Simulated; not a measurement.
Computed with DFT PBE, scalar-relativistic, plane waves, PAW. Settings: cutoff 420 eV, Γ-centred meshes spaced at most about 0.3 Å⁻¹, and about 0.25 Å⁻¹ or finer for metals (2π included), Gaussian smearing. No spin polarisation.

All energies are static (0 K, no zero-point motion).

Two relaxed structures of TiNbTe₃:

A.

```
CELL_PARAMETERS angstrom
3.45420 1.99428 6.25678
-3.45420 1.99428 6.25678
0.00000 -3.98857 6.25678
ATOMIC_POSITIONS crystal
Ti 0.67515 0.67515 0.67515
Ti 0.32485 0.32485 0.32485
Nb 0.82753 0.82753 0.82753
Nb 0.17247 0.17247 0.17247
Te 0.90006 0.59672 0.25637
Te 0.25637 0.90006 0.59672
Te 0.59672 0.25637 0.90006
Te 0.09994 0.40328 0.74363
Te 0.74363 0.09994 0.40328
Te 0.40328 0.74363 0.09994
```

B.

```
CELL_PARAMETERS angstrom
7.20295 0.00000 0.00000
0.00000 3.69114 0.00000
-2.57637 0.00000 9.38422
ATOMIC_POSITIONS crystal
Ti 0.29381 0.25000 0.49909
Ti 0.70619 0.75000 0.50091
Nb 0.11036 0.25000 0.13232
Nb 0.88964 0.75000 0.86768
Te 0.72354 0.25000 0.01333
Te 0.50813 0.25000 0.30760
Te 0.01915 0.75000 0.33895
Te 0.27646 0.75000 0.98667
Te 0.49187 0.75000 0.69240
Te 0.98085 0.25000 0.66105
```

**Question.** Which is lower in energy, and by how much?

**Answer.** B is lower, by 72 meV/atom. A has Ti and Nb ordered on corundum sites, space group R-3 (No. 148), 25.9 Å³/atom and no gap on its mesh; B has space group P2_1/m (No. 11), 24.9 Å³/atom and no gap. Counting Te atoms around Nb and Ti (those within 1.25 times the shortest such distance or 1.15 times the sum of covalent radii, 1.27 where that leaves under three), A and B both have Ti 6, Nb 6. The denser one is the lower, and pressure would at first widen the difference. Both come from invented guesses.

These runs have no spin–orbit coupling, which can matter for Te. Cells relaxed within their symmetry can be saddle points.
